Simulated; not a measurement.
## Structures of Be$_{2}$Mo: which is lowest?

Plane-wave DFT with scalar-relativistic PAW potentials, cutoff 420 eV, Γ-centred meshes chosen by cell and gap, Gaussian smearing with energies taken to zero width. Every cell was relaxed (cell and atoms) in a run of its own, within the symmetry of its start. Functional: PBE.

Relaxed structures (starts from databases or built by putting these elements on another compound's sites):
A. R-3m, 3 atoms in the computed cell, a = 2.644 Å, c = 17.689 Å; sites (symmetry × multiplicity) Be 3m × 6, Mo -3m × 3; start: built
B. Imma, 6 atoms in the computed cell, a = 3.380 Å, b = 5.736 Å, c = 6.429 Å; sites (symmetry × multiplicity) Be m.. × 8, Mo mm2 × 4; start: built

Problem. Rank them by energy. Could pressure change the order?

Solution.
| structure | group | E − E(lowest) (meV/atom) | V (Å³/atom) | gap on mesh (eV) |
| --- | --- | --- | --- | --- |
| B | Imma | 0.0 | 10.39 | 0.00 |
| A | R-3m | 554 | 11.90 | 0.00 |

B is lowest, 554 meV/atom under A. The lowest is also the densest of these, so pressure wouldn't bring one of the others in at first order. Other structures may lie lower than all of these, and vibrations aren't counted.

Time and hardware: of two timed runs behind this (PBE cell relaxation; inputs of 3 to 6 atoms), the shorter needed 77 s of wall time and the longer 2 min, on one thread of Arm Neoverse V1 or Intel Xeon Platinum 8581C (Emerald Rapids). The hosts were shared with other jobs. The program was a development build.
